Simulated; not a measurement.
Theory: DFT PBE, scalar-relativistic, plane waves, PAW. Settings: cutoff 420 eV, Γ-centred meshes spaced at most about 0.3 Å⁻¹, and about 0.25 Å⁻¹ or finer for metals (2π included), Gaussian smearing. No spin polarisation.

All energies are static (0 K, no zero-point motion).

Compare these two cells of Sn3Ge2Se5, each relaxed at this level.

A. Space group R-3m (No. 166), trigonal, a = 4.167 Å, c = 51.312 Å. Sn on a site of symmetry 3m has 6 Se at 3.00–3.01 Å; around Sn on a site of symmetry -3m lie 6 Se at 3.01 Å; Ge has 6 Se at 2.87–2.88 Å; Se on a site of symmetry 3m has 3 Ge at 2.88 Å and 3 Sn at 3.00 Å; Se on a site of symmetry -3m is surrounded by 6 Ge at 2.87 Å; 1 more site not described.

B. Space group I4/mmm (No. 139), tetragonal, a = 4.188 Å, c = 29.584 Å. Sn on a site of symmetry 4/mmm is surrounded by 6 Se at 2.96–3.06 Å; around Sn on a site of symmetry 4mm lie 6 Se at 2.96–3.03 Å; Ge is surrounded by 1 Se at 2.71 Å and 5 Se at 2.96–2.97 Å; Se on a site of symmetry 4mm is surrounded by 5 Sn at 2.96–3.06 Å and 1 Ge at 2.97 Å; Se on a second site of symmetry 4mm is surrounded by 1 Ge at 2.71 Å, 4 Ge at 2.96 Å and 1 Sn at 3.03 Å; 1 more site not described.

Question: Which would you expect to be lower, and how large is the difference?

Answer: A is lower, by 11 meV/atom. A has Sn and Ge ordered on rock salt sites, space group R-3m (No. 166), 25.7 Å³/atom and a gap of 0.12 eV on its mesh; B has Sn and Ge ordered on rock salt sites, space group I4/mmm (No. 139), 25.9 Å³/atom and a gap of 0.03 eV. Both come from invented guesses.

The k mesh leaves some 4 meV/atom of noise in the energy of each metallic cell. Kohn–Sham gaps at this level usually fall short of measured ones. Cells relaxed within their symmetry can be saddle points.
